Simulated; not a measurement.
**SnTe at fixed geometry**

One self-consistent run on SnTe (a borrowed structure type, volume estimated), nothing relaxed, to see gap or metal, charges, bonding, and the stress on the cell.

Computed, not measured: unnamed code, DFT, r2SCAN, no spin polarisation, plane waves, PAW.

**Experimental background.**

From a printed reference work, textbook, for a bulk crystal of SnTe at 300 K: band gap 0.18 eV (direct).

The runs below are set against these values where they give the same quantity.

### 1 The structure

It takes space group Fm-3m (No. 225, cubic). Conventional cell: a = 6.392 Å, b = 6.392 Å, c = 6.392 Å, α = 90.00°, β = 90.00°, γ = 90.00°. Around Sn (site symmetry m-3m) lie 6 Te at 3.20 Å. Te (site symmetry m-3m) is surrounded by 6 Sn at 3.20 Å.

In its conventional cell, by symmetry (the run takes the cell typed in the input):

```cif
data_structure
_symmetry_space_group_name_H-M 'Fm-3m'
_symmetry_Int_Tables_number 225
_cell_length_a 6.3919
_cell_length_b 6.3919
_cell_length_c 6.3919
_cell_angle_alpha 90.000
_cell_angle_beta 90.000
_cell_angle_gamma 90.000
_cell_volume 261.15
loop_
_atom_site_label
_atom_site_type_symbol
_atom_site_symmetry_multiplicity
_atom_site_Wyckoff_symbol
_atom_site_fract_x
_atom_site_fract_y
_atom_site_fract_z
_atom_site_occupancy
Sn1 Sn 4 a 0.00000 0.00000 0.00000 1
Te1 Te 4 b 0.50000 0.00000 0.00000 1
```

The run starts from a saved solution of this cell (checkpoint.read), perhaps found on another mesh.

### 2 Self-consistent run

File input.yaml:

```yaml
crystal:
  lattice:
    - [0.0, 3.195966, 3.195966]
    - [3.195966, 0.0, 3.195966]
    - [3.195966, 3.195966, 0.0]
  atoms:
    - { symbol: Sn, position: [0.0, 0.0, 0.0] }
    - { symbol: Te, position: [0.5, 0.5, 0.5] }
  symmetry: { tolerance: 0.0003 }
kpoints:
  mp_grid: { grid: [9, 9, 9], shift: [0, 0, 0] }
  band_path:
    path:
      - [0.0, 0.0, 0.0]
      - [0.5, 0.0, 0.5]
      - [0.625, 0.25, 0.625]
      - [0.375, 0.375, 0.75]
      - [0.0, 0.0, 0.0]
      - [0.5, 0.5, 0.5]
      - [0.5, 0.25, 0.75]
      - [0.5, 0.0, 0.5]
    npoints: 8
magnetization:
  spin_polarized: false
scf:
  occupations: { method: fermi_dirac }
  lower_state_search: "off"
  max_iter: 200
hamiltonian:
  pseudopotentials: { kind: paw }
  xc: r2scan
basis:
  ecutwfc: 500
  fft_grid_basis: typed
output:
  forces: true
  stress: true
  eigenvalues: true
  bader: true
  populations: true
  elf: true
  write_potential: true
  volumetric_format: npy
  dos:
    e_range: [-12, 8]
    de: 0.05
    projected: { site_lists: { Sn: [Sn], Te: [Te] } }
checkpoint:
  read: saved_state
```

Standard output, shortened:

```text
Warning: RAYON_NUM_THREADS=1 ignored (pool sized by the plan → 1); use --threads N
[...]
Pseudopotentials: kind: paw
Pseudopotential: Sn, paw, valence charge 14, recommended cutoff 500 eV (meta_gga), Sn.paw
Pseudopotential: Te, paw, valence charge 16, recommended cutoff 500 eV (meta_gga), Te.paw
Functional definition: r2SCAN
[...]
Crystal: 2 atoms, lattice volume = 65.288 Å³
Basis set: ecut = 500 eV, 1639 PW (Γ), exchange–correlation on 144×144×144 points (64 copies of the dense FFT grid, shifted against one another)
Bands: 19, of which v1, the nominal top of the filled ones, is band 15 counted from 1 (14 counted from 0)
Symmetry: 48 space group operations
Space group: Fm-3m (ITA 225), of the structure as read, at distance tolerance 1.2e-3 Å
k-points: 35 of 729
[...]
SCF iter   1: F=-13033.987549 eV  HF=-13033.987484 eV  |F-HF|=6.53e-5  |Δ(HF+E_count)|=         —  Δρ=3.88e-4  dr2=9.18e-5  dr2_τ=1.70e-5  ethr=4.83e-7  ⟨swp⟩=3.1  Hψ=5519  notcnv=0
[...]
SCF iter   4: F=-13033.987562 eV  HF=-13033.987562 eV  |F-HF|=7.32e-8  |Δ(HF+E_count)|=   5.14e-7  Δρ=1.13e-5  dr2=3.54e-8  dr2_τ=1.81e-9  ethr=3.33e-10  ⟨swp⟩=8.9  Hψ=5146  notcnv=0
[...]
NSCF: frozen V_eff on 57 k-points
SCF converged after 4 iterations
Free energy (F): -13033.987562 eV
[...]
E sigma→0 (E₀):  -13033.986157 eV
Entropy (-TS):   -0.002810 eV (-1.405 meV/atom)
Fermi energy:    9.101167 eV
[...]
--- Forces (eV/Å), atoms counted from 1 ---
  atom   1  Sn    -0.00000000     0.00000000    -0.00000000
  atom   2  Te     0.00000000    -0.00000000    -0.00000000
[...]
--- Stress (GPa, compression-positive) ---
       -0.452916       0.000000      -0.000000
        0.000000      -0.452916       0.000000
       -0.000000      -0.000000      -0.452916
  P = ⅓ Tr σ = -0.4529 GPa (-4.529 kbar)
--- Band table (eV; the first three rows and the last of 35) ---
  k-point 0: bands = ["-28.8924", "-28.8924", "-28.8873", "-28.8873", "-28.8873", "-13.7062", "-13.7062", "-13.7037", "-13.7037", "-13.7037", "-4.0748", "4.1913", "6.7353", "6.7353", "6.7353", "12.4435", "12.4435", "12.4435", "14.1692"]
[...]
--- Löwdin populations: 2 sites ---
  site symbol       q [e]
     0     Sn     13.8097
     1     Te     16.1276
  spilling = 0.002091 (of n_electrons = 30.000000)
--- Bader charges: 2 sites ---
  site symbol  charge [e]  shift [e]
     0     Sn      0.6992     0.0000
     1     Te     -0.6992     0.0000
  estimated error of the sums over rays = 2.1e-4 e
```

It took 21 s on 1 thread of an Arm CPU, shared host; peak memory 0.57 GiB.

### 3 Forces on the atoms, stress on the cell

All forces vanish by the symmetry of the sites.

Principal stresses (compression positive): -0.45, -0.45, -0.45 GPa; their mean, the pressure, is -0.45 GPa.

### 4 Bands along the path

Levels near the valence-band top on the mesh at the path's corners (eV):

```csv
point,band 13,band 14,band 15,band 16,band 17,band 18
Γ,-2.16,-2.16,-2.16,3.55,3.55,3.55
X,-5.46,-3.70,-3.70,2.70,5.11,5.11
U,-5.07,-3.20,-2.63,3.17,3.35,4.63
K,-5.07,-3.20,-2.63,3.17,3.35,4.63
Γ,-2.16,-2.16,-2.16,3.55,3.55,3.55
L,-1.80,-1.80,0.19,0.35,0.56,0.56
W,-4.73,-4.73,-0.82,1.05,5.01,5.01
X,-5.46,-3.70,-3.70,2.70,5.11,5.11
```

The same bands between the corners:

```
distance (1/Å)  band 15  band 16
          0.00    -2.16     3.55
          0.25    -1.03     1.63
          0.49    -1.94     2.17
          0.74    -3.52     2.91
          0.98    -3.70     2.70
          1.07    -3.60     2.80
          1.16    -3.35     3.08
          1.24    -3.01     3.42
          1.33    -2.63     3.17
          1.48    -1.67     1.87
          1.63    -0.86     0.95
          1.78    -1.67     1.87
          1.93    -2.63     3.17
          2.19    -1.34     1.45
          2.45    -0.24     0.84
          2.71    -1.28     2.27
          2.98    -2.16     3.55
          3.19    -1.63     2.88
          3.40    -0.87     1.77
          3.61    -0.29     0.90
          3.83     0.19     0.35
          4.00    -0.72     0.55
          4.17    -0.91     0.74
          4.35    -0.86     0.95
          4.52    -0.82     1.05
          4.64    -1.50     1.85
          4.77    -2.53     3.20
          4.89    -3.36     2.89
          5.01    -3.70     2.70
```

### 5 Total and projected density of states

Counts of states in windows (eV from the Fermi level; tetrahedra), total and projected:

```csv
from,to,total,Sn s,Sn p,Te p
-4.5,-4.0,0.53,0.01,0.19,0.31
-4.0,-3.5,0.85,0.02,0.28,0.53
-3.5,-3.0,0.84,0.02,0.25,0.56
-3.0,-2.5,0.89,0.03,0.21,0.62
-2.5,-2.0,0.84,0.04,0.15,0.62
-2.0,-1.5,0.44,0.07,0.09,0.26
-1.5,-1.0,0.74,0.14,0.13,0.43
-1.0,-0.5,0.28,0.07,0.05,0.15
-0.5,0.0,0.01,0.00,0.00,0.00
0.0,0.5,0.01,0.00,0.00,0.00
0.5,1.0,0.71,0.01,0.56,0.06
1.0,1.5,0.81,0.01,0.61,0.11
1.5,2.0,0.61,0.01,0.41,0.13
```

On the mesh the valence top lies at -0.21 eV and the conduction bottom at 0.36 eV on this scale.

### 6 Atomic charges

Gathered by element (positive charge: electrons given up): Löwdin charges also hold the electrons that the projection spills.

```csv
element,atoms,Bader charge (e),Bader volume (Å³),Löwdin charge (e)
Sn,1,+0.70,26.5,+0.19
Te,1,-0.70,38.8,-0.13
```

### 7 Real-space fields

Maps in the plane spanned by b and c at height 0.000 along a (axes of the input's cell), one cell: b runs left to right (14 points from zero), c bottom to top (14 points), 60° apart. Inside the augmentation spheres the fields are the smooth ones.

Valence density. Ten steps from '0' (0.05 e/Å³) to '9' (16.50 e/Å³), finer at the low end (step k begins (100^(k/10) - 1)/99 of the way up):
```
88641000000146
66642000000024
34431000000001
11211000000000
00000000000000
00000000000000
00000000000000
00000000000000
00000000000000
10000000001121
31000000001344
64200000002466
86410000001468
98631000001368
```

ELF. Ten even steps from '0' (0.01) to '9' (0.35):
```
00399731137993
53599843334899
99999854444589
99999744675447
57887533477433
13454311346431
11344311134431
11346431134543
53347743357887
97445764479999
99854444589999
59984333489953
03997311379930
00599511159950
```

Atoms within 0.2 Å of the plane, in fractions of b and c: Sn at (0.00, 0.00).

Scans along the contacts give these minima of the density:

```csv
contact,length (Å),minimum at (fraction),density (e/Å³),ELF
Sn1–Te2,3.196,0.47,0.207,0.44
```

```
fraction  Sn1–Te2
     0.2     2.77
     0.3    0.604
     0.4    0.247
     0.5    0.214
     0.6    0.333
     0.7     0.67
     0.8     3.14
```

(Smooth valence density in e/Å³ at fractions of each contact.)

### 8 Summary of results

| quantity | value |
| --- | --- |
| largest force | 0.000 eV/Å |
| pressure | -0.5 GPa |
| formation energy (elements from separate runs) | -0.26 eV/atom |
| gap (mesh and path) | 0.16 eV, direct |
| Bader charges | Sn +0.70, Te -0.70 e |

In words: The levels show a gap of 0.16 eV, direct at the points sampled; within 0.7 eV of the edges the states project mainly on Te p (54 %), Sn s (23 %) and Sn p (18 %) below and Sn p (79 %) above. Spin-orbit coupling is left out, and with elements this heavy it can move the gap by tenths of an eV. At -0.5 GPa the volume is near equilibrium. Set against separate runs on the elements (alpha-Sn (diamond), Te trigonal tellurium), it forms at -0.26 eV per atom, so it is bound against them, though other compounds may compete. Sn loses most charge (+0.70 e on average) and Te gains most (-0.70 e).

A measured gap of SnTe is 0.18 eV (direct; 300 K; a printed reference work, textbook); the calculated 0.16 eV misses it by -9.4 %. The calculation is for zero temperature, without spin-orbit coupling, at a pressure of -0.5 GPa, and reads a Kohn-Sham gap on the points sampled.

Limits of this run: the mesh misses a band edge that the path finds.
